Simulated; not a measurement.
**SnI4 — ¹¹⁹Sn Mössbauer parameters**

Cell: a computed structure from the Materials Project (it need not be an observed phase) whose atoms were relaxed with PBE, the cell held.

```cif
data_SnI4
_symmetry_space_group_name_H-M 'Pa-3'
_symmetry_Int_Tables_number 205
_cell_length_a 12.6159
_cell_length_b 12.6159
_cell_length_c 12.6159
_cell_angle_alpha 90.000
_cell_angle_beta 90.000
_cell_angle_gamma 90.000
loop_
_atom_site_label
_atom_site_type_symbol
_atom_site_symmetry_multiplicity
_atom_site_Wyckoff_symbol
_atom_site_fract_x
_atom_site_fract_y
_atom_site_fract_z
Sn Sn 8 c 0.1317 0.1317 0.1317
I9 I 8 c 0.2553 0.2553 0.2553
I17 I 24 d 0.0145 0.0020 0.2566
```

One atom of each set is listed.

Computed with an electronic-structure code: DFT, r2SCAN, plane waves and PAW, scalar-relativistic, 500 eV cutoff, Γ-centred 3×3×3 k-points, Fermi–Dirac smearing 0.02 eV.

Isomer shifts (against SnO₂) follow from the electron density at the nucleus, δ = α(ρ − ρ₀), with α = 0.093 mm s⁻¹ a₀³ and ρ₀ = 183072.84 a₀⁻³ from a line fitted to 8 measured compounds at this level of theory (rms miss 0.14 mm/s). ΔE_Q = ½eQV_zz(1 + η²/3)^½ with Q = -0.132 b for the 23.9 keV state.

Task: Where do the absorption lines lie?

Result: Sn (8 atoms a cell): δ = 1.57, |ΔE_Q| = 0.05 mm/s, a doublet too narrow to resolve, seen as one line at 1.57 mm/s.

Without spin–orbit coupling the gradients at and beside I can be off by some per cent, at some sites by more. With these PAW files V_zz is typically within 2 to 3 % of all-electron values, but misses above 10 % occur on Sn.

Run time: the run behind this (40 atoms in its input) needed 3.9 min on 4 threads of Arm Neoverse V1, with a peak memory of 7.3 GiB. Command: `dft run input.yaml --threads 4 --pin off --max-ram 8192MiB --backend cpu --events-out ev --progress --plain --runs-dir out`. The host was shared, and the program was a development build.
